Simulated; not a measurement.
**Band table of Li2Se**

```yaml
crystal:
  lattice:
    - [0.00000, 2.97604, 2.97604]
    - [2.97604, 0.00000, 2.97604]
    - [2.97604, 2.97604, 0.00000]
  atoms:
    - { symbol: Li, position: [0.75000, 0.75000, 0.75000] }
    - { symbol: Li, position: [0.25000, 0.25000, 0.25000] }
    - { symbol: Se, position: [0.00000, 0.00000, 0.00000] }
```

The base volume is that of a database entry, with shape and atoms relaxed on PAW files at held volume, so it needn't be at zero pressure; the structure needn't be the stable phase, at rest or compressed.

All numbers are r²SCAN results (scalar-relativistic) from the program, with a Γ-centred 8×8×8 k mesh, Fermi–Dirac smearing of 0.03 eV, no spin polarisation. Methods: LAPW: all electrons, basis error target 1 meV/atom.

Path points, in fractions of the reciprocal vectors: Γ (0.000, 0.000, 0.000), X (0.500, 0.000, 0.500), U (0.625, 0.250, 0.625), K (0.375, 0.375, 0.750), L (0.500, 0.500, 0.500), W (0.500, 0.250, 0.750). The distance column jumps between branches of the path. Levels in eV from the valence-band top; bands 12 to 17, counted from the lowest band of the run. The gap is 3.47 eV, the pressure 0.61 GPa.

```
# k(1/Å) point b12 b13 b14 b15 b16 b17
0.000 Γ -11.86 0.00 0.00 0.00 4.18 6.35
0.151 - -11.83 -0.20 -0.10 -0.10 4.43 6.38
0.302 - -11.76 -0.68 -0.36 -0.36 4.93 6.46
0.452 - -11.66 -1.21 -0.69 -0.69 5.06 6.57
0.603 - -11.54 -1.69 -1.00 -1.00 4.60 6.69
0.754 - -11.43 -2.05 -1.26 -1.26 4.02 6.80
0.905 - -11.35 -2.28 -1.42 -1.42 3.61 6.88
1.056 X -11.32 -2.36 -1.48 -1.48 3.47 6.90
1.109 - -11.32 -2.36 -1.50 -1.47 3.50 6.93
1.162 - -11.32 -2.34 -1.56 -1.46 3.60 6.99
1.216 - -11.32 -2.32 -1.66 -1.43 3.76 7.11
1.269 - -11.32 -2.29 -1.77 -1.38 3.95 7.27
1.322 - -11.32 -2.25 -1.90 -1.33 4.18 7.49
1.376 - -11.33 -2.20 -2.03 -1.27 4.41 7.75
1.429 U -11.33 -2.15 -2.14 -1.20 4.65 8.03
2.075 K -11.33 -2.15 -2.14 -1.20 4.65 8.03
2.235 - -11.36 -2.41 -1.90 -0.95 5.34 8.02
2.395 - -11.43 -2.43 -1.59 -0.66 5.95 7.17
2.555 - -11.53 -2.17 -1.22 -0.40 6.24 6.66
2.715 - -11.65 -1.67 -0.81 -0.20 5.62 6.99
2.875 - -11.75 -0.99 -0.41 -0.08 5.01 6.73
3.035 - -11.83 -0.32 -0.11 -0.02 4.46 6.45
3.195 Γ -11.86 0.00 0.00 0.00 4.18 6.35
3.326 - -11.84 -0.24 -0.03 -0.03 4.37 6.44
3.456 - -11.79 -0.81 -0.12 -0.12 4.77 6.65
3.587 - -11.71 -1.47 -0.23 -0.23 5.16 6.86
3.717 - -11.62 -2.09 -0.35 -0.35 5.49 6.90
3.848 - -11.53 -2.58 -0.45 -0.45 5.73 6.79
3.979 - -11.47 -2.90 -0.52 -0.52 5.90 6.68
4.109 L -11.45 -3.01 -0.54 -0.54 5.95 6.63
4.216 - -11.44 -2.98 -0.63 -0.57 6.06 6.54
4.322 - -11.43 -2.90 -0.87 -0.68 6.27 6.32
4.429 - -11.40 -2.78 -1.18 -0.85 6.09 6.48
4.536 - -11.37 -2.61 -1.49 -1.06 5.90 6.70
4.642 - -11.34 -2.40 -1.74 -1.32 5.76 6.94
4.749 - -11.32 -2.16 -1.91 -1.59 5.69 7.16
4.856 W -11.32 -1.96 -1.96 -1.79 5.66 7.26
4.931 - -11.32 -2.06 -1.86 -1.78 5.42 7.56
5.006 - -11.32 -2.14 -1.77 -1.74 4.95 7.97
5.082 - -11.32 -2.22 -1.68 -1.67 4.47 7.60
5.157 - -11.32 -2.28 -1.61 -1.59 4.06 7.30
5.233 - -11.32 -2.32 -1.54 -1.53 3.74 7.08
5.308 - -11.32 -2.35 -1.50 -1.49 3.54 6.95
5.383 X -11.32 -2.36 -1.48 -1.48 3.47 6.90
```

Timing: the run behind this (3 atoms in its input) took 12 s (wall time) on one thread of Arm Neoverse V1, with a peak memory of 0.29 GiB. Command: `dft run input.yaml --threads 1 --pin off --max-ram 3072MiB --backend cpu --events-out ev --progress --plain --runs-dir out`. The host was shared, so the time is rough. The program was a development build.
